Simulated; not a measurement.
# AlRu (P4/mmm): reference runs

Reference runs on AlRu: the cell as given.

Program: an electronic-structure code. These are calculated values, not measurements. Logs are shortened: lines on timing, memory, paths and dates and some standing lists are left out, and cuts for length are marked.

**1. The cell of the first run**

Symmetry: P4/mmm, No. 123, tetragonal system. Conventional cell: a = 2.851 Å, b = 2.851 Å, c = 3.866 Å, α = 90.00°, β = 90.00°, γ = 90.00°. Al (site symmetry 4/mmm) is surrounded by 8 Ru at 2.79 Å and 4 Al at 2.85 Å. Ru (site symmetry 4/mmm) has 8 Al at 2.79 Å and 4 Ru at 2.85 Å as nearest neighbours.

The cell was built by a generator and needn't be a form met in nature.

**2. Single point, PBE (as made, not relaxed: species swapped into the MgIn type (P4/mmm, No. 123))**

Input file input.yaml:

```yaml
crystal:
  lattice:
    - [2.85071093, 0.0, 0.0]
    - [0.0, 2.85071093, 0.0]
    - [0.0, 0.0, 3.86602858]
  atoms:
    - { symbol: Al, position: [0.5, 0.5, 0.5] }
    - { symbol: Ru, position: [0.0, 0.0, 0.0] }
hamiltonian:
  xc: pbe
  pseudopotentials: { kind: paw }
kpoints:
  mp_grid: { grid: [9, 9, 7] }
scf:
  occupations: { method: fermi_dirac, width: 0.05 }
output:
  forces: true
  stress: true
  eigenvalues: true
```

Potentials or basis: built-in PAW.

Launch:

```sh
$ dft run input.yaml --threads 2 --pin off --max-ram 5632MiB --backend cpu --events-out ev --progress --plain --runs-dir out
```

Log:

```text
Warning: RAYON_NUM_THREADS=2 ignored (pool sized by the plan → 2); use --threads N
Engine: dft, x86_64-unknown-linux-gnu
Pseudopotentials: kind: paw
Pseudopotential: Al, paw, valence charge 3, recommended cutoff 420 eV (normal), Al.paw
Pseudopotential: Ru, paw, valence charge 16, recommended cutoff 420 eV (normal), Ru.paw
Functional definition: PBE
  parameter kappa = 0.804
  parameter beta = 0.06672455060314922
  exchange = pbe_x(kappa = kappa, mu = beta*pi^2/3)
  correlation = pbe_c(beta = beta)
Crystal: 2 atoms, lattice volume = 31.417 Å³
Basis set: ecut = 420 eV, 625 PW (Γ), exchange–correlation on 40×40×54 points (8 copies of the dense FFT grid, shifted against one another)
Bands: 14, of which v1, the nominal top of the filled ones, is band 10 counted from 1 (9 counted from 0)
Symmetry: 16 space group operations
Space group: P4/mmm (ITA 123), of the structure as read, at distance tolerance 3.2e-5 Å
k-points: 60 of 567
Non-local potential: Al, projectors of the file, l = 0: 2, l = 1: 2, l = 2: 1
Non-local potential: Ru, projectors of the file, l = 0: 3, l = 1: 2, l = 2: 2, l = 3: 1
PAW form: soft (Blöchl's): semilocal exchange-correlation on the pseudo side does not see the compensation charge
PAW one-centre angular grid: Al, 110 points (default); XC on 64 Gauss nodes
PAW one-centre angular grid: Ru, 590 points (default); XC on 64 Gauss nodes
Initial density: superposition of atomic densities (neutral atoms: chi_scale 0, normalization atom), corrected by the library's trained network
Initial wavefunctions: pseudopotential atomic-orbital guess
Functional: x = pbe(κ = 0.804, μ = 0.2195149727645171), c = pbe(β = 0.06672455060314922)
SCF iter   1: F=—  HF=-6416.686652 eV  |F-HF|=—  |Δ(HF+E_count)|=         —  Δρ=5.10e-3  dr2=2.55e-3  ethr=1.77e-3  ⟨swp⟩=5.0  Hψ=4341  notcnv=0
preconditioner: auto → none  [metal: Δε(μ)=0.006 eV  Ē_g=7.564 eV  σ=0.050 eV  W_gap=0.03  n_scr=6 (ndim 8)  ℏωp=22.0 eV  f_vac=0.000  D(μ)=2.89/eV (n_scr^D=36)  sad-step TF]
SCF iter   2: F=—  HF=-6416.686683 eV  |F-HF|=—  |Δ(HF+E_count)|=   3.05e-5  Δρ=2.24e-3  dr2=5.79e-4  ethr=1.34e-5  ⟨swp⟩=2.3  Hψ=1673  notcnv=0
SCF iter   3: F=—  HF=-6416.686740 eV  |F-HF|=—  |Δ(HF+E_count)|=   5.72e-5  Δρ=3.31e-4  dr2=1.78e-5  ethr=3.05e-6  ⟨swp⟩=1.0  Hψ=854  notcnv=0
SCF iter   4: F=—  HF=-6416.686822 eV  |F-HF|=—  |Δ(HF+E_count)|=   8.20e-5  Δρ=9.45e-5  dr2=1.49e-6  ethr=9.35e-8  ⟨swp⟩=2.2  Hψ=1339  notcnv=0
iter 5 did not close the SCF: its close was put off for the readings that it lacked (scf_convergence_deferred on its scf_iter line)
SCF iter   5: F=-6416.686822 eV  HF=-6416.686822 eV  |F-HF|=1.23e-8  |Δ(HF+E_count)|=   1.45e-7  Δρ=1.79e-5  dr2=2.46e-8  ethr=7.83e-9  ⟨swp⟩=2.5  Hψ=1257  notcnv=0
SCF iter   6: F=-6416.686822 eV  HF=-6416.686822 eV  |F-HF|=2.93e-10  |Δ(HF+E_count)|=   1.53e-8  Δρ=1.80e-6  dr2=6.13e-10  ethr=1.30e-10  ⟨swp⟩=2.1  Hψ=3007  notcnv=0
SCF 1 converged in 6 iterations: F = -6416.686822 eV  dr2 = 6.13e-10
SCF converged after 6 iterations
Free energy (F): -6416.686822 eV
Harris-Foulkes:  -6416.686822 eV  (|F-HF|=2.93e-10)
Internal energy: -6416.663363 eV  (E = F + TS)
E sigma→0 (E₀):  -6416.675093 eV
Entropy (-TS):   -0.023459 eV (-11.730 meV/atom)
Fermi energy:    13.489249 eV
--- Per-component energies (eV) ---
  E_band       = -168.217241
  E_kinetic    = 535.781337
  E_local      = -2022.619358  (includes V_loc(G=0)·N_el)
  E_nonlocal   = 354.271786
  E_hartree    = 728.554079
  E_xc         = -229.003477
  E_vxc        = -266.439994  (∫ρ·V_xc dr)
  E_paw        = -3928.667863  (= ΣΔE_a)
  E_vpaw       = -226.318240  (= ΣTr[D̂ρ^β])
  E_aug_tail   = -0.000179  (compensation charges beyond the density's cutoff)
  E_ewald      = -1854.979687
  E_smearing   = -0.023459  (= −TS)
  E_closure    = 0.000000  (closes the sum)
  Σ components = -6416.686822   (vs F -6416.686822, Δ=0.00e0)
--- Forces (eV/Å), atoms counted from 1 ---
  atom   1  Al     0.00000000    -0.00000000    -0.00000000
  atom   2  Ru    -0.00000000     0.00000000     0.00000000
  max |Σ_I F_I| component: 1.60e-30 eV/Å
--- Stress (GPa, compression-positive) ---
      -12.985642      -0.000000      -0.000000
       -0.000000     -12.985642      -0.000000
       -0.000000      -0.000000     -25.160484
  P = ⅓ Tr σ = -17.0439 GPa (-170.439 kbar)
--- Band table (eV; the first three rows and the last of 60) ---
  k-point 0: bands = ["-58.4767", "-28.4455", "-28.3416", "-28.3416", "4.3536", "10.1307", "10.3128", "13.4369", "13.4369", "14.0792", "14.4313", "20.2537", "21.5708", "21.5708"]
  k-point 1: bands = ["-58.4766", "-28.4478", "-28.3415", "-28.3415", "4.5787", "9.9271", "10.3411", "13.3588", "13.3588", "13.5318", "14.4355", "21.1861", "21.9293", "21.9293"]
  k-point 2: bands = ["-58.4765", "-28.4531", "-28.3412", "-28.3412", "5.2207", "9.1803", "10.4062", "12.8143", "13.1939", "13.1939", "14.4450", "21.8716", "22.8693", "22.9146"]
  k-point 59: bands = ["-58.4228", "-28.6091", "-28.6084", "-28.3915", "9.3426", "9.6643", "9.9017", "13.4805", "15.0937", "15.6102", "16.1208", "17.1581", "17.5600", "19.4567"]
```

Wall time 1.5 s (2 threads of Intel Xeon at 2.50GHz (Skylake/Cascade Lake), shared host); peak memory 0.32 GiB.

Results:

```yaml
Free_energy: -6416.6868 eV
Pressure: -17.0 GPa
Band_gap_on_the_k_mesh: none (metal or under the smearing width)
```

Levels at points of the mesh, in eV from the Fermi level:
| k point | band 7 | band 8 | band 9 | band 10 | band 11 | band 12 | band 13 | band 14 |
| --- | --- | --- | --- | --- | --- | --- | --- | --- |
| (0.00, 0.00, 0.00) | -3.18 | -0.05 | -0.05 | 0.59 | 0.94 | 6.76 | 8.08 | 8.08 |

Caveat: so large a pressure means that the cell lies far from this level's equilibrium, or that cutoff or potentials fall short.
